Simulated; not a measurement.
An input:

```yaml
crystal:
  lattice:
    - [3.2215841222, 0.0, 0.0]
    - [-1.6107920611, 2.7899736902, 0.0]
    - [0.0, 0.0, 10.5750151893]
  atoms:
    - { symbol: Pr, position: [0.0, 1.0, 0.0], spin: 1.955 }
    - { symbol: Pr, position: [0.0, 1.0, 0.5], spin: 1.955 }
    - { symbol: Pr, position: [0.3333333333, 0.6666666667, 0.75], spin: 1.977 }
    - { symbol: Pr, position: [0.6666666667, 0.3333333333, 0.25], spin: 1.977 }
hamiltonian:
  xc: pbesol
  pseudopotentials:
    kind: paw
    paw:
      Pr: "pseudopotentials/Pr.paw"
basis:
  ecutwfc: 420
  fft_grid_basis: typed
kpoints:
  mp_grid: { grid: [15, 15, 4], shift: [0, 0, 0] }
magnetization:
  spin_polarized: true
scf:
  occupations: { method: fermi_dirac, width: 0.05 }
```

and its output:

```
Warning: the record states the generating functional pbe (its physics header spells it `PBE`), which answers neither for hamiltonian.xc's functional nor for the pbesol family's — results may be inconsistent (PPs are generated against a specific XC)
Warning: where an SCF of this run starts from atoms to list the orders of its open shells, Pr (sites 0, 1, from 0) starts with 2.02 μB on its 4f shell, in the place of the 1.96 μB that the deck gives it: an open f shell starts with all that it can hold by Hund's first rule. To start from spheres of the given moment, type scf.initial_density.shell_occupations: []
Warning: where an SCF of this run starts from atoms to list the orders of its open shells, Pr (sites 2, 3, from 0) starts with 2.02 μB on its 4f shell, in the place of the 1.98 μB that the deck gives it: an open f shell starts with all that it can hold by Hund's first rule. To start from spheres of the given moment, type scf.initial_density.shell_occupations: []
band count auto-derived: 59 (N_el = 52.0; filled up to band 26; 36 by the electrons, moments and atoms)
Engine: dft, x86_64-unknown-linux-gnu
Pseudopotentials: kind: paw
Pseudopotential: Pr, paw, valence charge 13, recommended cutoff 420 eV (normal) 
Functional definition: PBEsol
  exchange = pbesol_x
  correlation = pbesol_c
Crystal: 4 atoms, lattice volume = 95.050 Å³
Basis set: ecut = 420 eV, 1907 PW (Γ)
Bands: 59, of which v1, the nominal top of the filled ones, is band 26 counted from 1 (25 counted from 0)
Symmetry: 24 space group operations
Space group: P63/mmc (ITA 194), of the structure as read, at distance tolerance 4.6e-5 Å
Magnetic group: BNS 194.263 (UNI 1493), of the structure as read, at distance tolerance 4.6e-5 Å
k-points: 81 of 900
Non-local potential: Pr, projectors of the file, l = 0: 3, l = 1: 2, l = 2: 2, l = 3: 3
PAW form: soft (Blöchl's): semilocal exchange-correlation on the pseudo side does not see the compensation charge
PAW frozen core: Pr, regenerated for the run's functional, and the local potential with it (the file was generated under x = pbe(κ = 0.804, μ = 0.2195149727645171), c = pbe(β = 0.06672455060314922))
PAW one-centre angular grid: Pr, 590 points (default); XC on 64 Gauss nodes
Initial density: superposition of atomic densities (chi_scale 0.1, normalization cell)
Starting moments: Σ|m| = 7.864 μB on 4 of 4 sites
Initial wavefunctions: pseudopotential atomic-orbital guess
Functional: x = pbesol(κ = 0.804, μ = 0.12345679012345678), c = pbesol(β = 0.046)
SCF iter   1: F=—  HF=-27366.368811 eV  |F-HF|=—  |Δ(HF+E_count)|=         —  Δρ=7.82e-2 (↑7.82e-2 ↓3.24e-2)  dr2=4.05e0  dr2_m=2.23e0  M=5.587 μB ∫|m|=5.589 μB  β_m=0.30  ethr=3.10e-3  ⟨swp⟩=5.3  Hψ=34057  notcnv=0  defer=22
Mixer restart at iter 1: flushing history
spin=Collinear: Kerker preconditioning applied to the charge; magnetization (m = ρ↑ − ρ↓) channel mixes plain (no charge-response kernel on spin).
SCF iter   2: F=—  HF=-27365.629340 eV  |F-HF|=—  |Δ(HF+E_count)|=   7.39e-1  Δρ=4.03e-2 (↑4.03e-2 ↓2.22e-2)  dr2=1.31e0  dr2_m=6.47e-1  M=6.252 μB ∫|m|=6.253 μB  β_m=0.45  ethr=3.10e-3  ⟨swp⟩=3.3  Hψ=22159  notcnv=0  defer=641
SCF iter   3: F=—  HF=-27365.401193 eV  |F-HF|=—  |Δ(HF+E_count)|=   2.28e-1  Δρ=1.23e-2 (↑1.23e-2 ↓1.14e-2)  dr2=3.00e-2  dr2_m=1.14e-1  M=7.078 μB ∫|m|=7.078 μB  β_m=0.73  ethr=2.53e-3  ⟨swp⟩=3.0  Hψ=19241  notcnv=0  defer=640
SCF iter   4: F=—  HF=-27365.618448 eV  |F-HF|=—  |Δ(HF+E_count)|=   2.17e-1  Δρ=1.24e-2 (↑1.24e-2 ↓4.92e-3)  dr2=4.72e-2  dr2_m=6.26e-2  M=7.710 μB ∫|m|=7.710 μB  β_m=0.73  ethr=5.77e-5  ⟨swp⟩=3.0  Hψ=22516  notcnv=0  defer=745
SCF iter   5: F=—  HF=-27365.772458 eV  |F-HF|=—  |Δ(HF+E_count)|=   1.54e-1  Δρ=6.10e-3 (↑6.10e-3 ↓1.77e-3)  dr2=2.17e-2  dr2_m=1.20e-2  M=8.065 μB ∫|m|=8.065 μB  β_m=0.86  ethr=5.77e-5  ⟨swp⟩=3.0  Hψ=21266  notcnv=0  defer=745
SCF iter   6: F=—  HF=-27365.820432 eV  |F-HF|=—  |Δ(HF+E_count)|=   4.80e-2  Δρ=9.54e-4 (↑9.54e-4 ↓4.57e-4)  dr2=1.16e-3  dr2_m=2.17e-4  M=8.262 μB ∫|m|=8.262 μB  β_m=0.93  ethr=4.17e-5  ⟨swp⟩=2.8  Hψ=20758  notcnv=0  defer=776
SCF iter   7: F=—  HF=-27365.824409 eV  |F-HF|=—  |Δ(HF+E_count)|=   3.98e-3  Δρ=3.84e-4 (↑3.84e-4 ↓1.43e-4)  dr2=9.78e-5  dr2_m=5.04e-5  M=8.339 μB ∫|m|=8.339 μB  β_m=0.97  ethr=2.22e-6  ⟨swp⟩=2.0  Hψ=18288  notcnv=0  defer=820
SCF iter   8: F=—  HF=-27365.824671 eV  |F-HF|=—  |Δ(HF+E_count)|=   2.62e-4  Δρ=6.02e-5 (↑6.02e-5 ↓4.11e-5)  dr2=1.24e-6  dr2_m=2.00e-6  M=8.361 μB ∫|m|=8.361 μB  β_m=0.91  ethr=1.88e-7  ⟨swp⟩=2.0  Hψ=17490  notcnv=0  defer=827
SCF iter   9: F=—  HF=-27365.824670 eV  |F-HF|=—  |Δ(HF+E_count)|=   8.15e-7  Δρ=4.16e-5 (↑4.16e-5 ↓7.18e-6)  dr2=1.91e-6  dr2_m=4.30e-7  M=8.366 μB ∫|m|=8.366 μB  β_m=0.86  ethr=2.38e-9  ⟨swp⟩=3.0  Hψ=16936  notcnv=0  defer=828
SCF iter  10: F=—  HF=-27365.824671 eV  |F-HF|=—  |Δ(HF+E_count)|=   1.42e-6  Δρ=3.30e-5 (↑3.30e-5 ↓6.84e-6)  dr2=7.80e-7  dr2_m=3.19e-7  M=8.366 μB ∫|m|=8.366 μB  β_m=0.93  ethr=2.38e-9  ⟨swp⟩=2.0  Hψ=13901  notcnv=0  defer=828
SCF iter  11: F=—  HF=-27365.824673 eV  |F-HF|=—  |Δ(HF+E_count)|=   1.34e-6  Δρ=4.45e-6 (↑4.45e-6 ↓1.05e-6)  dr2=2.16e-8  dr2_m=5.57e-9  M=8.365 μB ∫|m|=8.365 μB  β_m=0.97  ethr=1.50e-9  ⟨swp⟩=2.0  Hψ=14823  notcnv=0  defer=827
SCF iter  12: F=—  HF=-27365.824673 eV  |F-HF|=—  |Δ(HF+E_count)|=   1.22e-8  Δρ=1.42e-6 (↑1.42e-6 ↓3.32e-7)  dr2=2.52e-9  dr2_m=5.61e-10  M=8.365 μB ∫|m|=8.365 μB  β_m=0.98  ethr=4.15e-11  ⟨swp⟩=2.0  Hψ=14187  notcnv=0  defer=827
SCF iter  13: F=—  HF=-27365.824673 eV  |F-HF|=—  |Δ(HF+E_count)|=  8.11e-10  Δρ=4.38e-7 (↑4.38e-7 ↓8.71e-8)  dr2=1.61e-10  dr2_m=5.48e-11  M=8.365 μB ∫|m|=8.365 μB  β_m=0.99  ethr=4.84e-12  ⟨swp⟩=2.0  Hψ=14233  notcnv=0  defer=827
SCF iter  14: F=-27365.824673 eV  HF=-27365.824673 eV  |F-HF|=2.33e-10  |Δ(HF+E_count)|=  1.46e-10  Δρ=4.40e-7 (↑4.40e-7 ↓4.29e-8)  dr2=2.38e-10  dr2_m=4.16e-11  M=8.365 μB ∫|m|=8.365 μB  ethr=1.00e-12  ⟨swp⟩=1.0  Hψ=24155  notcnv=0
SCF 1 converged in 14 iterations: F = -27365.824673 eV  dr2 = 2.38e-10
SCF converged after 14 iterations
Magnetization: 8.3651 μB (30.1825 up, 21.8175 down)
Absolute magnetization: 8.3651 μB (∫|ρ↑−ρ↓|, with the PAW one-centre terms)
Spin contamination: 0.0550 ħ² per cell (⟨S²⟩ above its minimum at these occupations)
Per-site moments (μB) at R_I (Å): [(1.9332433480660018, 1.3289034503946893), (1.9332433480660012, 1.3289034503946893), (1.9473081780754946, 1.3289034503946893), (1.947308178075494, 1.3289034503946893)]
Free energy (F): -27365.824673 eV
Harris-Foulkes:  -27365.824673 eV  (|F-HF|=2.33e-10)
Internal energy: -27365.607102 eV  (E = F + TS)
E sigma→0 (E₀):  -27365.715887 eV
Entropy (-TS):   -0.217571 eV (-54.393 meV/atom)
Fermi energy:    17.908703 eV
--- Per-component energies (eV) ---
  E_band       = 214.383559
  E_kinetic    = 1407.326999
  E_local      = -1620.284774  (includes V_loc(G=0)·N_el)
  E_nonlocal   = 250.603126
  E_hartree    = 591.813434
  E_xc         = -900.352495
  E_vxc        = -995.923684  (∫ρ·V_xc dr)
  E_paw        = -22206.352260  (= ΣΔE_a)
  E_vpaw       = -10.964597  (= ΣTr[D̂ρ^β])
  E_aug_tail   = -0.000000  (compensation charges beyond the density's cutoff)
  E_ewald      = -4889.543076
  E_core_change = 1.181945  (= ΣΔE_core)
  E_smearing   = -0.217571  (= −TS)
  E_closure    = 0.000000  (closes the sum)
  Σ components = -27365.824673   (vs F -27365.824673, Δ=0.00e0)
```

Open f shells have many self-consistent states, so the state found may not be the lowest.

Cost: the run behind this (4 atoms in its input) took 29 s on 4 threads (processor not recorded). The program was a development build.
